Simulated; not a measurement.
Input

```yaml
crystal:
  lattice:
    - [-2.6225407148, 3.0032869621, 1.44419515]
    - [3.0032869621, -2.6225407148, 1.44419515]
    - [2.8038132649, 2.8038132649, -0.7468577008]
  atoms:
    - { symbol: Au, position: [0.0114745961, 0.9885254039, 0.0] }
    - { symbol: Au, position: [0.7385254039, 0.2614745961, 0.5] }
hamiltonian:
  xc: blyp
  pseudopotentials:
    kind: paw
    paw:
      Au: "pseudopotentials/Au.paw"
basis:
  ecutwfc: 420
  fft_grid_basis: typed
kpoints:
  mp_grid: { grid: [13, 13, 9], shift: [0, 0, 0] }
magnetization:
  spin_polarized: false
scf:
  occupations: { method: fermi_dirac, width: 0.1 }
  lower_state_search: "off"
output:
  stress: true
  write_density: true
  write_potential: true
  elf: true
  volumetric_format: npy
```

Terminal output

```
Engine: dft, aarch64-unknown-linux-gnu
Pseudopotentials: kind: paw
Pseudopotential: Au, paw, valence charge 19, recommended cutoff 420 eV (normal) 
Functional definition: BLYP
  parameter beta = 0.0042
  parameter a = 0.04918
  parameter b = 0.132
  parameter c = 0.2533
  parameter d = 0.349
  exchange = b88_x(beta = beta)
  correlation = lyp_c(a = a, b = b, c = c, d = d)
Crystal: 2 atoms, lattice volume = 47.161 Å³
Basis set: ecut = 420 eV, 905 PW (Γ), exchange–correlation on 60×60×54 points (8 copies of the dense FFT grid, shifted against one another)
Bands: 23, of which v1, the nominal top of the filled ones, is band 19 counted from 1 (18 counted from 0)
Symmetry: 4 space group operations
Space group: C2/c (ITA 15), of the structure as read, at distance tolerance 3.6e-5 Å
k-points: 413 of 1521
Non-local potential: Au, projectors of the file, l = 0: 3, l = 1: 2, l = 2: 2, l = 3: 1
PAW form: soft (Blöchl's): semilocal exchange-correlation on the pseudo side does not see the compensation charge
PAW frozen core: Au, regenerated for the run's functional, and the local potential with it (the file was generated under x = pbe(κ = 0.804, μ = 0.2195149727645171), c = pbe(β = 0.06672455060314922))
PAW one-centre angular grid: Au, 590 points (default); XC on 64 Gauss nodes
Initial density: superposition of atomic densities (neutral atoms: chi_scale 0, normalization atom), corrected by the library's trained network
Initial wavefunctions: pseudopotential atomic-orbital guess
Functional: x = b88, c = lyp
SCF iter   1: F=—  HF=-26351.878065 eV  |F-HF|=—  |Δ(HF+E_count)|=         —  Δρ=3.70e-3  dr2=4.05e-3  ethr=1.77e-3  ⟨swp⟩=5.5  Hψ=36576  notcnv=0
SCF iter   2: F=—  HF=-26351.880108 eV  |F-HF|=—  |Δ(HF+E_count)|=   2.04e-3  Δρ=2.36e-3  dr2=2.03e-3  ethr=1.07e-5  ⟨swp⟩=2.1  Hψ=16697  notcnv=0
SCF iter   3: F=—  HF=-26351.880643 eV  |F-HF|=—  |Δ(HF+E_count)|=   5.35e-4  Δρ=3.85e-4  dr2=4.92e-5  ethr=5.33e-6  ⟨swp⟩=2.3  Hψ=13055  notcnv=0
SCF iter   4: F=—  HF=-26351.880687 eV  |F-HF|=—  |Δ(HF+E_count)|=   4.47e-5  Δρ=1.41e-4  dr2=9.66e-6  ethr=1.30e-7  ⟨swp⟩=2.4  Hψ=15840  notcnv=0
SCF iter   5: F=—  HF=-26351.880698 eV  |F-HF|=—  |Δ(HF+E_count)|=   1.04e-5  Δρ=4.18e-5  dr2=9.92e-7  ethr=2.54e-8  ⟨swp⟩=2.0  Hψ=13237  notcnv=0
SCF iter   6: F=-26351.880699 eV  HF=-26351.880699 eV  |F-HF|=2.97e-8  |Δ(HF+E_count)|=   7.32e-7  Δρ=8.24e-6  dr2=3.06e-8  ethr=2.63e-10  ⟨swp⟩=6.5  Hψ=61451  notcnv=0
SCF 1 converged in 6 iterations: F = -26351.880699 eV  dr2 = 3.06e-8
SCF converged after 6 iterations
Free energy (F): -26351.880699 eV
Harris-Foulkes:  -26351.880699 eV  (|F-HF|=2.97e-8)
Internal energy: -26351.859245 eV  (E = F + TS)
E sigma→0 (E₀):  -26351.869972 eV
Entropy (-TS):   -0.021454 eV (-10.727 meV/atom)
Fermi energy:    13.408616 eV
--- Per-component energies (eV) ---
  E_band       = -648.163206
  E_kinetic    = 1206.196975
  E_local      = -4470.429984  (includes V_loc(G=0)·N_el)
  E_nonlocal   = 143.707271
  E_hartree    = 1864.230819
  E_xc         = -446.862885
  E_vxc        = -537.299201  (∫ρ·V_xc dr)
  E_paw        = -19473.599250  (= ΣΔE_a)
  E_vpaw       = -718.803337  (= ΣTr[D̂ρ^β])
  E_aug_tail   = 0.002640  (compensation charges beyond the density's cutoff)
  E_ewald      = -5175.389415
  E_core_change = 0.284584  (= ΣΔE_core)
  E_smearing   = -0.021454  (= −TS)
  E_closure    = 0.000000  (closes the sum)
  Σ components = -26351.880699   (vs F -26351.880699, Δ=0.00e0)
--- Stress (GPa, compression-positive) ---
       -6.735960      -0.141533      -0.176202
       -0.141533      -6.735960      -0.176202
       -0.176202      -0.176202      -8.210118
  P = ⅓ Tr σ = -7.2273 GPa (-72.273 kbar)
--- Band table (eV; the first three rows and the last of 413) ---
  k-point 0: bands = ["-91.1613", "-91.1560", "-42.5743", "-42.5652", "-42.5294", "-42.5186", "-42.5005", "-42.4941", "6.5228", "8.6879", "8.8949", "9.0013", "9.3255", "10.9977", "11.0472", "11.1941", "11.4142", "11.5764", "12.1961", "17.2363", "17.6279", "18.2726", "24.5577"]
  k-point 1: bands = ["-91.1611", "-91.1562", "-42.5722", "-42.5630", "-42.5290", "-42.5189", "-42.5028", "-42.4963", "6.6549", "8.6529", "8.9135", "9.1566", "9.3197", "10.8481", "10.9327", "11.3554", "11.4887", "11.5239", "12.0571", "15.7742", "17.9312", "19.6197", "24.8643"]
  k-point 2: bands = ["-91.1607", "-91.1566", "-42.5661", "-42.5569", "-42.5281", "-42.5198", "-42.5096", "-42.5024", "7.0372", "8.5938", "9.0700", "9.3088", "9.4532", "10.6670", "10.7486", "11.2344", "11.5688", "11.6932", "11.7332", "13.9916", "18.7372", "20.9397", "25.2297"]
  k-point 412: bands = ["-91.1587", "-91.1586", "-42.5780", "-42.5760", "-42.5260", "-42.5220", "-42.4928", "-42.4907", "8.1896", "8.2576", "9.3534", "9.4837", "10.6728", "10.7667", "10.9012", "10.9748", "11.3680", "11.4376", "12.8098", "13.6630", "14.4556", "15.3430", "28.6874"]
```

The BLYP equation of state behind this (2 atoms in its input) needed 13 s of wall time on 2 threads of Arm Neoverse V2. The host was shared, and the program was a development build.
